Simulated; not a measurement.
Method: DFT PBE, scalar-relativistic, plane waves, PAW. Cutoff 420 eV, Γ-centred meshes of about 0.25 Å⁻¹ or finer for metals and 0.3 Å⁻¹ for insulators (2π included), Gaussian smearing. No spin polarisation.

All energies are static (0 K, no zero-point motion).

Two forms of BeTe₆ were relaxed alike.

A.

```yaml
crystal:
  lattice:
    - [3.81011, 2.19977, 4.42379]
    - [-3.81011, 2.19977, 4.42379]
    - [0.00000, -4.39953, 4.42379]
  atoms:
    - { symbol: Be, position: [0.00000, 0.00000, 0.00000] }
    - { symbol: Te, position: [0.80287, 0.39928, 0.07106] }
    - { symbol: Te, position: [0.19713, 0.60072, 0.92894] }
    - { symbol: Te, position: [0.39928, 0.07106, 0.80287] }
    - { symbol: Te, position: [0.07106, 0.80287, 0.39928] }
    - { symbol: Te, position: [0.60072, 0.92894, 0.19713] }
    - { symbol: Te, position: [0.92894, 0.19713, 0.60072] }
```

B.

```yaml
crystal:
  lattice:
    - [10.28144, 0.00000, 0.00000]
    - [-5.14072, 8.90399, 0.00000]
    - [0.00000, 0.00000, 3.29391]
  atoms:
    - { symbol: Be, position: [0.00000, 0.00000, 0.00000] }
    - { symbol: Te, position: [0.66321, 0.00000, 0.00000] }
    - { symbol: Te, position: [0.00000, 0.66321, 0.00000] }
    - { symbol: Te, position: [0.33679, 0.33679, 0.00000] }
    - { symbol: Te, position: [0.22627, 0.00000, 0.00000] }
    - { symbol: Te, position: [0.00000, 0.22627, 0.00000] }
    - { symbol: Te, position: [0.77373, 0.77373, 0.00000] }
```

Task: Which would you expect to be lower, and how large is the difference?

Result: B is lower, by 73 meV/atom. A has space group R-3 (No. 148), 31.8 Å³/atom and no gap on its mesh; B has space group P-62m (No. 189), 43.1 Å³/atom and no gap. Counting Te atoms around Be (those within 1.25 times the shortest such distance or 1.15 times the sum of covalent radii, 1.27 where that leaves under three), A has Be 6 and B has Be 3. A holds Te–Te pairs (shortest 2.88 Å); in B the shortest Te–Te distance is 3.06 Å, near bonding range too. Even the lower one lies +0.10 eV/atom against the reference forms of the elements (uncorrected), so neither is stable at this level. In A, Be has 6 Te at 2.58 Å; around Te lie 1 Be at 2.58 Å and 1 Te at 2.88 Å. In B, Be has 3 Te at 2.33 Å, 2 Be at 3.29 Å and 3 Te at 3.46 Å; around Te on its first site lie 2 Te at 3.06 Å, 2 Te at 3.29 Å and 1 Be at 3.46 Å; around Te on its second site lie 1 Be at 2.33 Å and 2 Te at 3.06 Å. Both come from trial cells of a structure search, whose lowest cell (P-42m, 36.4 Å³/atom) lies 40 meV/atom below the lower of the two.

Weakly bound directions are ill-defined at this level, which has no dispersion term (P-62m), and this can change margins and order among such cells. These runs have no spin–orbit coupling, which can matter for Te. Cells relaxed within their symmetry can be saddle points. Some candidate types were left out of the draw beforehand, so a known form may be missing.

Run times: 3 of the runs behind this (PBE cell relaxation; inputs of 7 atoms) took 4.9 to 9.7 min of wall time each, on one thread of Arm Neoverse V2. Launch command: `dft run input.yaml --threads 1 --pin off --max-ram 2560MiB --backend cpu --events-out ev --progress --plain --runs-dir out`. The hosts were shared, and the program was a development build.
